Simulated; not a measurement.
All numbers below come from an electronic-structure code, DFT PBE, scalar-relativistic, plane waves, PAW. All cells share a 420 eV cutoff and Γ-centred k meshes spaced at most about 0.3 Å⁻¹ (about 0.25 or finer for metals, 2π included). No spin polarisation.

These are static total energies at zero pressure.

Task: Order these relaxed structures of Al2SiF2 by energy, lowest first, with the energy over the lowest of them.
1.

```
CELL_PARAMETERS angstrom
2.36872 1.36758 4.21224
-2.36872 1.36758 4.21224
0.00000 -2.73516 4.21224
ATOMIC_POSITIONS crystal
Al 0.41250 0.41250 0.41250
Al 0.12185 0.12185 0.12185
Si 0.76306 0.76306 0.76306
F 0.62858 0.62858 0.62858
F 0.26533 0.26533 0.26533
```

2.

```
CELL_PARAMETERS angstrom
1.48033 0.85467 9.73046
-1.48033 0.85467 9.73046
0.00000 -1.70934 9.73046
ATOMIC_POSITIONS crystal
Al 0.40084 0.40084 0.40084
Al 0.59916 0.59916 0.59916
Si 0.00000 0.00000 0.00000
F 0.77616 0.77616 0.77616
F 0.22384 0.22384 0.22384
```

3.

```
CELL_PARAMETERS angstrom
3.88035 0.00000 0.00000
0.00000 5.70499 0.00000
0.00000 0.00000 5.73195
ATOMIC_POSITIONS crystal
Al 0.50000 0.50000 0.25063
Al 0.50000 0.50000 0.74937
Si 0.00000 0.50000 0.50000
F 0.50000 0.70587 0.00000
F 0.50000 0.29413 0.00000
```

Result: 3 (0 meV/atom), 1 (85 meV/atom), 2 (122 meV/atom). Forms: cell 3 Pmmm; cell 1 R3m; cell 2 R-3m. All come from invented guesses. The lowest form computed isn't among them: it has space group C2/m (No. 12), 15.9 Å³/atom and lies 80 meV/atom below the best shown.

No dispersion correction is applied, so the spacing and binding between layers, chains or molecules are poorly described (Pmmm, R-3m), and this can change margins and order among such cells. Cells relaxed within their symmetry can be saddle points. Some types were kept out of the candidates beforehand, so the set may lack a known form.
